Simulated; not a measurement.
Theory: DFT PBE, scalar-relativistic, plane waves, PAW. All cells share a 420 eV cutoff and Γ-centred k meshes spaced at most about 0.3 Å⁻¹ (about 0.25 or finer for metals, 2π included). No spin polarisation in the final relaxations.

All energies are static (0 K, no zero-point motion). All come from trial cells, and lower structures may exist.

Problem. Order these relaxed structures of HfSnSe4 by energy, lowest first, with the energy over the lowest of them.
A.

Space group P-3m1 (No. 164). a = 3.821 Å, b = 3.821 Å, c = 14.105 Å, α = 90.00°, β = 90.00°, γ = 120.00°
```json
{"atom": "Hf", "site": "1a", "symmetry": "-3m.", "x": "0.0000", "y": "0.0000", "z": "0.0000"}
{"atom": "Sn", "site": "1b", "symmetry": "-3m.", "x": "0.0000", "y": "0.0000", "z": "0.5000"}
{"atom": "Se", "site": "2d", "symmetry": "3m.", "x": "0.6667", "y": "0.3333", "z": "0.3858"}
{"atom": "Se", "site": "2d", "symmetry": "3m.", "x": "0.6667", "y": "0.3333", "z": "0.8898"}
```

B.

Space group P2/m (No. 10). a = 6.750 Å, b = 3.781 Å, c = 7.115 Å, α = 90.00°, β = 91.33°, γ = 90.00°
| atom | site | symmetry | x | y | z |
| --- | --- | --- | --- | --- | --- |
| Hf | 1e | 2/m | 0.5000 | 0.5000 | 0.0000 |
| Sn | 1a | 2/m | 0.0000 | 0.0000 | 0.0000 |
| Se | 2m | m | 0.3374 | 0.0000 | 0.7760 |
| Se | 2n | m | 0.8227 | 0.5000 | 0.7772 |

Solution. A (0 meV/atom), B (48 meV/atom). Forms: A Hf and Sn ordered on cadmium iodide sites, P-3m1; B Hf and Sn ordered on cadmium iodide sites, P2/m. Counting Se atoms around Hf and Sn (those within 1.25 times the shortest such distance or 1.15 times the sum of covalent radii): A has Hf 6, Sn 6; B has Hf 6, Sn 6.

Weakly bound directions are ill-defined at this level, which has no dispersion term (P-3m1, P2/m), and this can change margins and order among such cells. Spin–orbit coupling, which can matter for Hf, is left out. Cells relaxed within their symmetry can be saddle points. Some types were kept out of the candidates beforehand, so the set may lack a known form.

Time and hardware: of two of the runs behind this (PBE cell relaxation; inputs of 6 atoms), the shorter took 2.6 min of wall time and the longer 4.5 min, on one thread of AMD EPYC 9R45 (Zen 5). Launch command: `dft run input.yaml --threads 1 --pin off --max-ram 2560MiB --backend cpu --events-out ev --progress --plain --runs-dir out`. The hosts were shared, and the program was a development build.
